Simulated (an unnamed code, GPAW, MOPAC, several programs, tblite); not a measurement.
What each method gives for AgF (honeycomb monolayer)

AgF (honeycomb monolayer), relaxed with r2SCAN in the unnamed code, was computed with several methods. In-plane lattice: a = 3.869 Å, b = 3.869 Å, γ = 120.0°; thickness between the outer nuclei 0.00 Å. Ag is surrounded by 3 F at 2.23 Å; F is surrounded by 3 Ag at 2.23 Å. No spin polarisation and no zero-point or thermal motion; the cell was built from a prototype and may be hypothetical.

```yaml
crystal:
  lattice:
    - [3.86946, 0.00000, 0.00000]
    - [-1.93473, 3.35105, 0.00000]
    - [0.00000, 0.00000, 24.60000]
  atoms:
    - { symbol: Ag, position: [0.33333, 0.66667, 0.33333] }
    - { symbol: F, position: [0.66667, 0.33333, 0.33333] }
```
Two periodic directions, a and b.

Gaps and times are for a single point on this cell. Times are rough, from shared hosts (Arm Neoverse V2), and each method has its own mesh and cell size. PM6 (MOPAC), PM7 (MOPAC), GFN1-xTB (tblite), GFN2-xTB (tblite) treat a cluster of cells at its zone centre, which samples few k points: where these miss a band edge, the gap comes out too large for that reason alone. Gaps from k meshes are read at a limited set of points (mesh, symmetry points, PBE's band edges), so each method's own least gap may be somewhat smaller. xTB and the PM methods were fitted mostly to molecules, and can miss a solid's gap by electronvolts. Minimal bases can be far off for gaps. GLLB-SC's gap includes the derivative discontinuity. d marks a direct gap, i an indirect one (no mark: not told apart), a dash a value that wasn't computed or didn't pass its checks.

| method | kind | gap (eV) | atoms computed | processor time |
| --- | --- | --- | --- | --- |
| GFN1-xTB (tblite) | tight binding | 2.46 | 18 | – |
| GFN2-xTB (tblite) | tight binding | 3.63 | 18 | – |
| PM7 (MOPAC) | semi-empirical | 5.90 | 18 | – |
| PM6 (MOPAC) | semi-empirical | 2.83 | 18 | – |
| light PBE (260 eV and a coarse mesh) | light plane-wave | 1.11 d | 2 | 2.5 s |
| PBE/single zeta (GPAW) | small basis | 0.90 d | 2 | – |
| PBE | semilocal | 1.06 d | 2 | 11 s |
| r2SCAN | semilocal | 1.49 d | 2 | 25 s |
| GLLB-SC (GPAW) | model potential | 3.63 | 2 | – |

Against r2SCAN (1.49 eV) and with closed or daggered gaps left aside, the nearest gap at the points sampled is that of light PBE (260 eV and a coarse mesh) (-0.38 eV) and the farthest that of PM7 (MOPAC) (+4.41 eV). r2SCAN is only a yardstick of convenience: semilocal gaps usually lie below measured ones, which GLLB-SC and hybrids aim to mend.

Spin-orbit coupling is left out.
